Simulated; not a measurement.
Method: DFT PBE, scalar-relativistic, plane waves, PAW. All cells share a 420 eV cutoff and Γ-centred k meshes spaced at most about 0.3 Å⁻¹ (about 0.25 or finer for metals, 2π included). No spin polarisation.

Each guess is relaxed in cell and atoms at zero pressure, on a coarse mesh first where it starts far from rest and then on a converged one. The steps can't lower the symmetry of the start, but it can rise. Energies are static (0 K, no zero-point motion).

Two unrelaxed guesses for Sb2O:

A.

```yaml
crystal:
  lattice:
    - [-1.84988, 1.84988, 4.78016]
    - [1.84988, -1.84988, 4.78016]
    - [1.84988, 1.84988, -4.78016]
  atoms:
    - { symbol: Sb, position: [0.66033, 0.66033, 0.00000] }
    - { symbol: Sb, position: [0.33967, 0.33967, 0.00000] }
    - { symbol: O, position: [0.00000, 0.00000, 0.00000] }
```

B.

```yaml
crystal:
  lattice:
    - [0.00000, 3.21538, 3.21538]
    - [3.21538, 0.00000, 3.21538]
    - [3.21538, 3.21538, 0.00000]
  atoms:
    - { symbol: Sb, position: [0.25000, 0.25000, 0.25000] }
    - { symbol: Sb, position: [0.75000, 0.75000, 0.75000] }
    - { symbol: O, position: [0.00000, 0.00000, 0.00000] }
```

Question: Which guess leads to the lower structure, and by how much?

Answer: A ends lower, by 182 meV/atom. A: I4/mmm at 21.8 Å³/atom → I4/mmm at 19.5 Å³/atom; B: Fm-3m at 22.2 Å³/atom → Fm-3m (anti-fluorite type) at 20.5 Å³/atom. Counting O atoms around Sb (those within 1.25 times the shortest such distance or 1.15 times the sum of covalent radii, 1.27 where that leaves under three; the shortest distance is added where it exceeds 1.18 times the sum of covalent radii), the end of A and the end of B both have Sb 4 from 2.7 Å. End of A. Conventional cell: a = 3.156 Å, c = 11.730 Å. Sb has 4 O at 2.71 Å and 5 Sb at 3.06–3.16 Å; around O lie 8 Sb at 2.71 Å and 4 O at 3.16 Å. End of B. Conventional cell: a = 6.267 Å. Sb has 4 O at 2.71 Å and 6 Sb at 3.13 Å; O is surrounded by 8 Sb at 2.71 Å.

Ends held by symmetry can be saddle points. Neither end is the lowest form computed: that has space group I4/mmm (No. 139) and lies 0.47 eV/atom below the better end. Even the lowest of the cells shown lies +0.09 eV/atom against the elements. Weakly bound directions are ill-defined at this level, which has no dispersion term (I4/mmm), and this can change margins and order among such cells. These runs have no spin–orbit coupling, which can matter for Sb. Some structure types and database cells were kept out of the candidates from the start, so a known form may be missing.
